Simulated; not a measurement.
Computed with DFT PBE, scalar-relativistic, plane waves, PAW. All cells share a 420 eV cutoff and Γ-centred k meshes spaced about 0.3 Å⁻¹ or finer (0.25 for metals, 2π included). Collinear spin in cells that started with moments and kept them past the coarse steps, no spin elsewhere.

All energies are static (0 K, no zero-point motion). All come from trial cells, and lower structures may exist.

**Question.** Order these relaxed structures of Yb₄ScTl by energy, lowest first, with the energy over the lowest of them.
A. Space group P-3m1 (No. 164), trigonal, a = 3.618 Å, c = 16.712 Å. Yb on its first site has 3 Sc at 3.43 Å and 9 Yb at 3.62–3.73 Å; around Yb on its second site lie 3 Tl at 3.30 Å and 9 Yb at 3.62–3.73 Å; Sc is surrounded by 6 Yb at 3.43 Å and 6 Sc at 3.62 Å; Tl has 6 Yb at 3.30 Å and 6 Tl at 3.62 Å.
B. Space group P-6m2 (No. 187), hexagonal, a = 3.611 Å, c = 16.832 Å. Yb on its first site has 3 Sc at 3.44 Å and 9 Yb at 3.61–3.74 Å; around Yb on its second site lie 3 Tl at 3.31 Å and 9 Yb at 3.61–3.74 Å; Sc has 6 Yb at 3.44 Å and 6 Sc at 3.61 Å; around Tl lie 6 Yb at 3.31 Å and 6 Tl at 3.61 Å.
C. Space group P6/mmm (No. 191), hexagonal, a = 5.518 Å, c = 6.580 Å. Around Yb lie 5 Yb at 3.19–3.31 Å, 3 Sc at 3.58 Å and 3 Tl at 3.59 Å; Sc is surrounded by 2 Tl at 3.29 Å and 12 Yb at 3.58 Å; Tl has 2 Sc at 3.29 Å and 12 Yb at 3.59 Å.
D. Space group Pmmm (No. 47), orthorhombic, a = 3.313 Å, b = 5.477 Å, c = 9.768 Å. Around Yb on its first site lie 5 Yb at 3.20–3.31 Å, 4 Sc at 3.59 Å and 2 Tl at 3.65 Å; around Yb on its second site lie 5 Yb at 3.18–3.31 Å, 4 Tl at 3.57 Å and 2 Sc at 3.69 Å; Sc has 2 Sc at 3.31 Å and 12 Yb at 3.59–3.69 Å; Tl has 2 Tl at 3.31 Å and 12 Yb at 3.57–3.65 Å.

**Answer.** A (0 meV/atom), B (15 meV/atom), C (28 meV/atom), D (66 meV/atom). Forms: A P-3m1, moments up to 0.4 μB; B P-6m2, moments up to 0.4 μB; C P6/mmm, no spin; D Pmmm, no spin. Counting all near atoms (those within 1.25 times the shortest distance at each site): A has Yb 12, Sc 12, Tl 12; B has Yb 12, Sc 12, Tl 12; C has Yb 11, Sc 14, Tl 14; D has Yb 11, Sc 14, Tl 14.

The k mesh leaves some 4 meV/atom of noise in the energy of each metallic cell. Spin–orbit coupling, which can matter for Tl, is left out. The 4f shell of Yb is treated without a Hubbard U. Another magnetic order may lie lower. Trial moments died out on the coarse mesh in P6/mmm and Pmmm; another magnetic start might hold. Cells relaxed within their symmetry can be saddle points. Some types were kept out of the candidates beforehand, so the set may lack a known form.

Wall-clock times with 6 atoms in the input, where recorded: PBE single point (2 runs), 1.8 to 2.4 min each; PBE cell relaxation (8 runs), 1.9 to 18 min each. They ran on one thread of Arm Neoverse V1. Launch command: `dft run input.yaml --threads 1 --pin off --max-ram 2560MiB --backend cpu --events-out ev --progress --plain --runs-dir out`. Each time covers all that its run computed. The hosts were shared, and the program was a development build.
